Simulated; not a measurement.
**What strain does to MgCl2 (CdI2 type)**

MgCl2 built on the CdI2 prototype, relaxed with r2SCAN+rVV10 in a PAW code. The symmetry is P-3m1 (No. 164, trigonal); conventional cell a = 3.622 Å, c = 5.829 Å, 22.08 Å³ an atom. Mg is surrounded by 6 Cl at 2.50 Å; Cl is surrounded by 3 Mg at 2.50 Å.

The axes x, y and z are those of this cell:
```yaml
crystal:
  lattice:
    - [3.62230, 0.00000, 0.00000]
    - [-1.81115, 3.13701, 0.00000]
    - [0.00000, 0.00000, 5.82913]
  atoms:
    - { symbol: Mg, position: [0.00000, 0.00000, 0.00000] }
    - { symbol: Cl, position: [0.33333, 0.66667, 0.23475] }
    - { symbol: Cl, position: [0.66667, 0.33333, 0.76525] }
```

Unstrained: The PBE gap is direct at Γ: 5.554 eV. r2SCAN gives a direct gap of 6.408 eV at Γ. HSE06 gives a direct gap of 6.951 eV at Γ. Meshes: PBE 12×12×4, r2SCAN 12×12×4, HSE06 6×6×4. Strains are changes of length per length, and xy shears are angles. After each strain the atoms were relaxed again with r2SCAN+rVV10 within the symmetry that the strain leaves, so tilts or polar shifts that break it weren't tested; points keep the names that they have in the unstrained zone. No spin polarisation and no zero-point or thermal motion; the cell was built from a prototype and may be hypothetical.

Changes of the least gap in eV (an overlap counts as a negative gap):
```
                                      strain  volume change (%)  space group     PBE  r2SCAN   HSE06
xy shear, engineering strain (angle) +4.04 %                0.0          P-1  -0.016  -0.017  -0.016
           isotropic -0.49 % on every length               -1.5        P-3m1  +0.049  +0.055  +0.052
                    uniaxial -2.66 % along x               -2.7         C2/m  +0.166  +0.179  +0.175
```

Xy shear, engineering strain (angle) +4.04 %. HSE06: the gap goes from 6.951 to 6.935 eV (-0.016 eV). Stress change with PBE, compression positive: xx +0.04, yy +0.11, zz +0.03, xy -1.09, xz +0.08 GPa.

Isotropic -0.49 % on every length. HSE06: the gap goes from 6.951 to 7.003 eV (+0.052 eV). Stress change with PBE, compression positive: xx +0.55, yy +0.55, zz +0.26 GPa. For HSE06, dE_g/d ln V = -3.6 eV over this step.

Uniaxial -2.66 % along x, other directions held. HSE06: the gap goes from 6.951 to 7.126 eV (+0.175 eV). Stress change with PBE, compression positive: xx +2.22, yy +0.62, zz +0.34, yz -0.08 GPa.

The meshes of the hybrids are coarse, so their gaps aren't converged to the digits shown.

Wall-clock times with 3 atoms in the input: PBE single point (4 runs), 1.1 to 4 s each; r2SCAN single point (4 runs), 2.6 to 10 s each; HSE06 single point (4 runs), 17 to 39 s each. They ran on 2 to 4 threads of Arm Neoverse V2 (where recorded). Launch command of the longest: `dft run input.yaml --threads 4 --pin off --max-ram 3686MiB --backend cpu --events-out ev --progress --plain --runs-dir out`. Each time covers all that its run computed. Some hosts were shared with other jobs. The program was a development build.
